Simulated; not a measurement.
This guess for Sn3GeTe4 is about to be relaxed.

```
Sn Ge Te
1.0
    -3.11484    3.11484    6.22969
     3.11484   -3.11484    6.22969
     3.11484    3.11484   -6.22969
Sn Ge Te
3 1 4
Direct
  0.75000 0.25000 0.50000
  0.50000 0.50000 0.00000
  0.25000 0.75000 0.50000
  0.00000 0.00000 0.00000
  0.00000 0.50000 0.50000
  0.75000 0.75000 0.00000
  0.50000 0.00000 0.50000
  0.25000 0.25000 0.00000
```

Theory: DFT PBE, scalar-relativistic, plane waves, PAW. Cutoff 420 eV, Gaussian smearing, Γ-centred meshes. Cell and atoms relax on a converged mesh. In metals the finer mesh still leaves noise of several meV/atom or more. The steps can't lower the symmetry of their start. No spin polarisation.

A guess keeps its type if space group and coordination stay and the shape of the cell changes little (axis ratios within about 15 %, angles within 6°); the volume may change.

Task: Does this structure survive the relaxation?

Result: It keeps its type. The symmetry stays I4/mmm (No. 139). The volume per atom grows by 4.3 %, from 30.2 to 31.5 Å³. The shortest distance goes from 3.11 Å (Ge–Te and Sn–Te) to 3.06 Å (Ge–Te). The ratio c/a of the conventional cell changes by a factor of 1.00. Counting neighbours within 15 % of an atom's shortest distance, the start has Ge 6, Sn 6, Te 6 and the end Ge 6, Sn 6, Te 6.

Formation energies are uncorrected and refer to the elements' standard structures at the same level. The references include grey tin.

Task: At what energy does it end?

Result: −0.22 eV/atom. A negative formation energy is needed for stability but isn't enough: competing phases decide.

The last run used an 8×8×8 mesh for its 8-atom cell and Gaussian smearing of 0.10 eV. Spin–orbit coupling, which can matter for Te, is left out. The reference form of Te is held partly by dispersion forces, which this level lacks. Symmetry constrained the relaxation, so the result can be a saddle point.

Wall time of the runs with 8 atoms in the input, where recorded: PBE single point, 30 s; PBE cell relaxation, 11 min. They ran on one thread of Intel Xeon at 2.5 GHz (Skylake/Cascade Lake). Launch command: `dft run input.yaml --threads 1 --pin off --max-ram 2560MiB --backend cpu --events-out ev --progress --plain --runs-dir out`. Each time covers all that its run computed. The hosts were shared, and the program was a development build.
